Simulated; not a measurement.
Level of theory: DFT PBE, scalar-relativistic, plane waves, PAW. Cutoff 420 eV, Γ-centred meshes of about 0.25 Å⁻¹ or finer for metals and 0.3 Å⁻¹ for insulators (2π included), Gaussian smearing. No spin polarisation.

These are static total energies at zero pressure.

Two relaxed structures of Zr2Te3O:

A.

Space group Pmm2 (No. 25). a = 3.384 Å, b = 5.403 Å, c = 9.875 Å, α = 90.00°, β = 90.00°, γ = 90.00°
```
atom  site  symmetry       x       y       z
  Zr    1b       mm2  0.0000  0.5000  0.9344
  Zr    1a       mm2  0.0000  0.0000  0.6177
  Te    1c       mm2  0.5000  0.0000  0.8673
  Te    1c       mm2  0.5000  0.0000  0.3778
  Te    1d       mm2  0.5000  0.5000  0.6624
   O    1d       mm2  0.5000  0.5000  0.0403
```

B.

Space group Amm2 (No. 38). a = 5.428 Å, b = 3.472 Å, c = 15.649 Å, α = 90.00°, β = 90.00°, γ = 90.00°
```
atom  site  symmetry       x       y       z
  Zr    2a       mm2  0.0000  0.0000  0.0852
  Zr    2b       mm2  0.5000  0.5000  0.3762
  Te    2a       mm2  0.0000  0.5000  0.2345
  Te    2a       mm2  0.0000  0.0000  0.4322
  Te    2b       mm2  0.5000  0.5000  0.0555
   O    2b       mm2  0.5000  0.0000  0.3164
```

Question: Which would you expect to be lower, and how large is the difference?

Answer: B is lower, by 32 meV/atom. A has space group Pmm2 (No. 25), 30.1 Å³/atom and no gap on its mesh; B has space group Amm2 (No. 38), 24.6 Å³/atom and no gap. Counting O or Te atoms around Zr (for each partner element, those within 1.25 times its shortest distance or 1.15 times the sum of covalent radii, where it is the nearest in units of that sum or under 1.3; a plus sign parts groups by distance over the sum of covalent radii; a slash parts the counts of unlike sites), A has Zr 2+6/8 and B has Zr 8/2+8. Both come from trial cells of a structure search, whose lowest cell (Cm, 27.7 Å³/atom) lies 46 meV/atom below the lower of the two.

Weakly bound directions are ill-defined at this level, which has no dispersion term (Pmm2), and this can change margins and order among such cells. Spin–orbit coupling, which can matter for Te, is left out. Trial moments fell under 0.15 μB along the way in Pmm2 and Amm2; another start might hold them. Cells relaxed within their symmetry can be saddle points. Some structure types and database cells were kept out of the candidates from the start, so a known form may be missing.

Wall time of the runs with 6 atoms in the input, where recorded: PBE single point (2 runs), 31 to 44 s each; PBE cell relaxation (3 runs), 4.3 to 7.3 min each. They ran on one thread of Intel Xeon 6975P-C (Granite Rapids). Launch command: `dft run input.yaml --threads 1 --pin off --max-ram 2560MiB --backend cpu --events-out ev --progress --plain --runs-dir out`. Each time covers all that its run computed. The hosts were shared with other jobs. The program was a development build.
